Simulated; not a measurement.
# Structure optimisation: carbon, dhcp

These are results of DFT, r2SCAN, plane waves (500 eV) with PAW, scalar-relativistic, not measurements. The PAW files were generated under PBE, with cores re-solved for the functional.

k-point mesh 17×17×5, Fermi-Dirac smearing 0.1 eV, no spin polarisation. Cell and atoms relax.

Starting structure:

```
C
1.0
     2.10720    0.00000    0.00000
    -1.05360    1.82488    0.00000
     0.00000    0.00000    6.88210
C
4
Cartesian
  0.0000 0.0000 0.0000
  0.0000 0.0000 3.4410
  0.0000 1.2166 1.7205
  1.0536 0.6083 5.1616
```

**Question.** The pressure at the start is 17.0 GPa. By how much does the volume change?

**Answer.** From 6.62 to 8.73 Å³ per atom, 32.0 %. The final cell has a = 1.714 Å, c = 13.730 Å (c/a = 8.011).

The cell has left the dhcp structure type; it ends in P6_3/mmc.

**Question.** How much energy does the relaxation gain?

**Answer.** 672.3 meV per atom.

Time and hardware: the r2SCAN relaxation behind this (4 atoms in its input) took 4.1 min of wall time on one thread of Intel Xeon Platinum 8259CL (Skylake/Cascade Lake). The host was shared, so the time is rough. The program was a development build.
